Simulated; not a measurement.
Computed with DFT PBE, scalar-relativistic, plane waves, PAW. Settings: cutoff 420 eV, Γ-centred meshes spaced at most about 0.3 Å⁻¹, and about 0.25 Å⁻¹ or finer for metals (2π included), Gaussian smearing. No spin polarisation in the final relaxations.

All energies are static (0 K, no zero-point motion).

Two forms of CuSn3 were relaxed alike.

A.

Space group P4/mmm (No. 123). a = 3.307 Å, b = 3.307 Å, c = 8.567 Å, α = 90.00°, β = 90.00°, γ = 90.00°
| atom | site | symmetry | x | y | z |
| --- | --- | --- | --- | --- | --- |
| Cu | 1a | 4/mmm | 0.0000 | 0.0000 | 0.0000 |
| Sn | 2h | 4mm | 0.5000 | 0.5000 | 0.7987 |
| Sn | 1b | 4/mmm | 0.0000 | 0.0000 | 0.5000 |

B.

Space group P-6m2 (No. 187). a = 3.414 Å, b = 3.414 Å, c = 9.550 Å, α = 90.00°, β = 90.00°, γ = 120.00°
```tsv
atom	site	symmetry	x	y	z
Cu	1a	-6m2	0.0000	0.0000	0.0000
Sn	1b	-6m2	0.0000	0.0000	0.5000
Sn	2h	3m.	0.3333	0.6667	0.2042
```

Question: Which form is favoured at zero pressure, and by what margin per atom?

Answer: A is lower, by 26 meV/atom. A has space group P4/mmm (No. 123), 23.4 Å³/atom and no gap on its mesh; B has Cu and Sn ordered on hcp sites, space group P-6m2 (No. 187), 24.1 Å³/atom and no gap. Counting all near atoms (those within 1.25 times the shortest distance at each site; a plus sign parts nearer from farther groups; a slash parts the counts of unlike sites), A has Cu 8+4, Sn 12/4+9 and B has Cu 6+6, Sn 12/3+9. Even the lower one lies +0.11 eV/atom against the reference forms of the elements (uncorrected), so neither is stable at this level. Both come from invented guesses.

Cells relaxed within their symmetry can be saddle points.

The tetragonal form is both lower in energy and denser, and the coordinates suggest why. Its copper has 8 tin and 4 copper neighbours, against 6 of each in the hexagonal form, so it gains Cu-Sn contacts at the expense of Cu-Cu ones. The hexagonal form's fewer Cu-Sn contacts are shorter, which probably offsets only part of that loss.

The positive formation energy points to a difficulty common to both forms. Copper sits in layers of its own whose in-plane spacing is set largely by the bigger tin atoms, leaving the Cu-Cu contacts far longer than in the metal and only weakly bonding. Tin, for its part, is pushed into dense packing, although as an element it favours more open, directionally bonded structures. Cu-Sn bonding evidently doesn't repay these costs. This agrees with the known phase diagram, which has no equilibrium compound so rich in tin. The preference for the tetragonal cell is therefore a ranking of two unfavourable arrangements, and other orderings of copper and tin on the same sites could lie lower.

Of two of the runs behind this (PBE cell relaxation; inputs of 4 atoms), the shorter took 4.9 min of wall time and the longer 5.1 min, on one thread of Intel Xeon at 2.7 GHz. Launch command: `dft run input.yaml --threads 1 --pin off --max-ram 2560MiB --backend cpu --events-out ev --progress --plain --runs-dir out`. The hosts were shared, so the times are rough. The program was a development build.
